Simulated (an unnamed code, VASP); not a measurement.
## ZrO2 in VASP and in the unnamed code

```
CELL_PARAMETERS angstrom
0.00000 2.58517 2.53058
2.58517 0.00000 2.53058
2.58517 2.58517 0.00000
ATOMIC_POSITIONS crystal
Zr 0.00000 0.00000 0.00000
O 0.25000 0.25000 0.25000
O 0.75000 0.75000 0.75000
```

Change from the starting cell: epitaxial_xy strain +1.6%.

Alike in both runs: task single point; functional r2SCAN; k mesh 8 × 8 × 8; no spin polarisation.

|  | VASP | unnamed code |
| --- | --- | --- |
| version | VASP 6.6.1 | unnamed code |
| potentials or method | VASP PAW PBE potentials, release 64 (Zr_sv, O) | plane waves, PAW |
| plane-wave cutoff (eV) | 520 | 500 |
| occupations | gaussian, width 0.01 eV | fixed |
| valence electrons in the cell | 24 | 24 |

|  | VASP | unnamed code | unnamed code less VASP |
| --- | --- | --- | --- |
| gap on the k mesh at the Fermi level (eV) | 3.54 | 3.55 | +0.014 |
| pressure (GPa) | -6.0 | -6.3 | -0.34 |
| largest component of the traceless stress (GPa) | 6.32 | 6.33 | +0.006 |

Caveats: the PAW data sets were made with another functional, which shifts forces and pressure a little (VASP). A k mesh can miss the band edges.

How long it took:

|  | VASP | unnamed code |
| --- | --- | --- |
| wall time | not given | 1.3 s |
| run on | 1 core | 4 threads |
| processor | AMD EPYC 9R45 (Zen 5) | not recorded |
| launch command | `mpirun -np 1 vasp_std > vasp.out` | `dft run input.yaml --threads 4 --pin off --max-ram 3686MiB --backend cpu --events-out ev --progress --plain --runs-dir out` |

Each run was timed once on a host shared with other jobs, which can slow it. A run may also have computed things that aren't shown. The unnamed code was a development build.
